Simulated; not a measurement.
# A series in volume scale on SbRh

All results are calculated. Periodic Kohn-Sham DFT of a crystal at fixed atoms, scaled to volume_scale times the given cell; pressure positive in compression, energy less spherical unpolarised free atoms, largest_vzz the field gradient of largest size among the nuclei.

The cell before it is scaled or strained (space group F-43m, No. 216):
```
SbRh
1.0
      0.0000     2.9522     2.9522
      2.9522     0.0000     2.9522
      2.9522     2.9522     0.0000
Rh Sb
1 1
Direct
  0.00000 0.00000 0.00000
  0.25000 0.25000 0.25000
```

Settings of every row: method frozen-core PAW; functional PBE; relativity scalar; k mesh 11x11x11; filling fermi-dirac; smearing width 0.08 eV; wave cutoff 420 eV; paw set soft_2.

Atom start moment: 0 on all atoms.

Limits: no spin-orbit coupling on heavy atoms; the cell comes from a prototype or a list of computed structures and needn't be the stable phase.

| row | volume scale | V (Å³/atom) | pressure (GPa) |
| --- | --- | --- | --- |
| 1 | 0.9405 | 24.199 | 6.35 |
| 2 | 0.98 | 25.215 | 1.894 |
| 3 | 1 | 25.73 | 0.005 |
| 4 | 1.02 | 26.244 | ? |
| 5 | 1.06 | 27.274 | -4.48 |

Question: what pressure should row 4 give?

Worked fit of pressure. Take u = (V_r/V)^(2/3) − 1 with V_r = 25.473 Å³ an atom, which is twice the finite (Eulerian) strain; such expansions in the strain, on which the Birch-Murnaghan equation of state is built, carry the rest volume and the bulk modulus. The shown rows have u = 0.0348, 0.00681, -0.00667, -0.04452. Least squares give pressure = 0.92 + 140.77 × u + 437.81 × u² GPa; a straight line predicts inner rows, each left out in turn, worse (root mean square 0.45 against 0.0098 GPa). The rows lie off it by 0.001, -0.005, 0.004, -0.001 (root mean square 0.0033 GPa). The pressure vanishes at u = -0.0067, or V = 25.73 Å³ an atom, and there the bulk modulus at fixed shape and fractions is B = −V dP/dV = (2/3)(1 + u) dP/du = 89.4 GPa. The withheld row has u = -0.01968, so the fit gives 0.92 + 140.77 × (-0.01968) + 437.81 × (-0.01968)² = -1.681 GPa.

The calculation gave -1.672 GPa. The fit lies 0.009 GPa (0.083 % of the column's range) below it; its largest miss of a shown row is 0.005 GPa.

Run times: 5 timed runs behind this (inputs of 2 atoms) needed 2.5 to 15 s of wall time each (median 2.5 s), on one thread (processor not recorded). Launch command: `dft run input.yaml --threads 1 --pin off --max-ram 2048MiB --backend cpu --events-out ev --progress --plain --runs-dir out`. The program was a development build.
